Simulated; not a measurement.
Method: DFT PBE, scalar-relativistic, plane waves, PAW. Several structures of HfNb₃O₃ were relaxed, and the powder pattern of one of them was computed from 10° to 70° in 2θ (λ = 1.5406 Å; lines under 1 % are left out).

Cu Kα1 powder pattern (kinematic, no thermal factors).
2θ (°) (relative intensity): 16.60 (17), 28.96 (4), 33.57 (100), 35.49 (70), 43.04 (35), 44.92 (7), 46.44 (6), 51.34 (3), 55.66 (44), 60.02 (22), 61.27 (14), 62.74 (2), 64.93 (6), 67.54 (1)

**Question.** Which structure gives it?
A.

Space group P-6m2 (No. 187). a = 6.160 Å, b = 6.160 Å, c = 2.870 Å, α = 90.00°, β = 90.00°, γ = 120.00°
```tsv
atom	site	symmetry	x	y	z
Hf	1b	-6m2	0.0000	0.0000	0.5000
Nb	3j	mm2	0.4880	0.5120	0.0000
O	3k	mm2	0.8051	0.1949	0.5000
```

B.

Space group P4/mmm (No. 123). a = 4.442 Å, b = 4.442 Å, c = 4.440 Å, α = 90.00°, β = 90.00°, γ = 90.00°
| atom | site | symmetry | x | y | z |
| --- | --- | --- | --- | --- | --- |
| Hf | 1a | 4/mmm | 0.0000 | 0.0000 | 0.0000 |
| Nb | 2e | mmm. | 0.5000 | 0.0000 | 0.5000 |
| Nb | 1c | 4/mmm | 0.5000 | 0.5000 | 0.0000 |
| O | 2f | mmm. | 0.5000 | 0.0000 | 0.0000 |
| O | 1d | 4/mmm | 0.5000 | 0.5000 | 0.5000 |

C.

Space group Pm-3m (No. 221). a = 4.432 Å, b = 4.432 Å, c = 4.432 Å, α = 90.00°, β = 90.00°, γ = 90.00°
```tsv
atom	site	symmetry	x	y	z
Hf	1b	m-3m	0.5000	0.5000	0.5000
Nb	3d	4/mm.m	0.0000	0.5000	0.0000
O	3c	4/mm.m	0.5000	0.0000	0.5000
```

**Answer.** A. Its strongest line, at 2θ = 33.57°, has d = λ/(2 sin θ) = 2.667 Å and is the (2 0 0) reflection of the conventional P-6m2 cell with a = 6.160 Å, c = 2.870 Å. The others have their strongest lines at 35.0° (B); 35.0° (C).

The cells needn't be stable.
